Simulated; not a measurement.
# Band structure of ZrS$_{2}$

```
Zr S
1.0
     0.00000    3.13147    3.13147
     3.13147    0.00000    3.13147
     3.13147    3.13147    0.00000
Zr S
1 2
Direct
  0.00000 0.00000 0.00000
  0.25000 0.25000 0.25000
  0.75000 0.75000 0.75000
```

Atoms are numbered in the order listed.

Conventional cell: a = 6.263 Å, b = 6.263 Å, c = 6.263 Å, α = 90.00°, β = 90.00°, γ = 90.00°. Zr (atom 1) has 8 S at 2.71 Å as nearest neighbours. S (atom 2) is surrounded by 4 Zr at 2.71 Å.

The structure comes from a relaxation in the same program, started in the fluorite type, and has space group Fm-3m. Whether it is a known phase or the ground state wasn't checked.

The calculation used an electronic-structure code, DFT, PBE, all-electron LAPW, scalar-relativistic.

Settings: a Γ-centred 12×12×12 k mesh, Fermi–Dirac smearing of 0.05 eV, basis error target 0.5 meV/atom, no spin polarisation.

Points in fractions of the reciprocal vectors of this cell: Γ (0, 0, 0), X (0.5, 0, 0.5), U (0.625, 0.25, 0.625), K (0.375, 0.375, 0.75), L (0.5, 0.5, 0.5), W (0.5, 0.25, 0.75). The path joins them by straight lines in the order Γ–X–U–K–Γ–L–W–X; legs that retrace an earlier one aren't tabulated. Energies are in eV from the Fermi level.

Question: List the levels at K between -14 and 3 eV.

Answer: -12.85, -12.72, -6.10, -4.80, -4.35, -2.85, -2.07, -0.45, 0.55, 1.08, 2.21, 2.86.

Question: List the levels at U between -14 and 3 eV.

Answer: -12.85, -12.72, -6.10, -4.80, -4.35, -2.85, -2.07, -0.45, 0.55, 1.08, 2.21, 2.86.

Question: List the levels at X between -14 and 3 eV.

Answer: -12.98, -12.53, -6.50, -4.57 (×2), -2.17 (×2), 0.01, 0.07, 1.02, 2.11.

Question: What is the band gap?

Answer: None at this level of theory (metallic, semimetallic, or a small gap that the functional closes).

Time and hardware: the run behind this (3 atoms in its input) took 45 s on one thread (processor not recorded). Launch command: `dft run input.yaml --threads 1 --pin off --max-ram 3072MiB --backend cpu --events-out ev --progress --plain --runs-dir out`. The program was a development build.
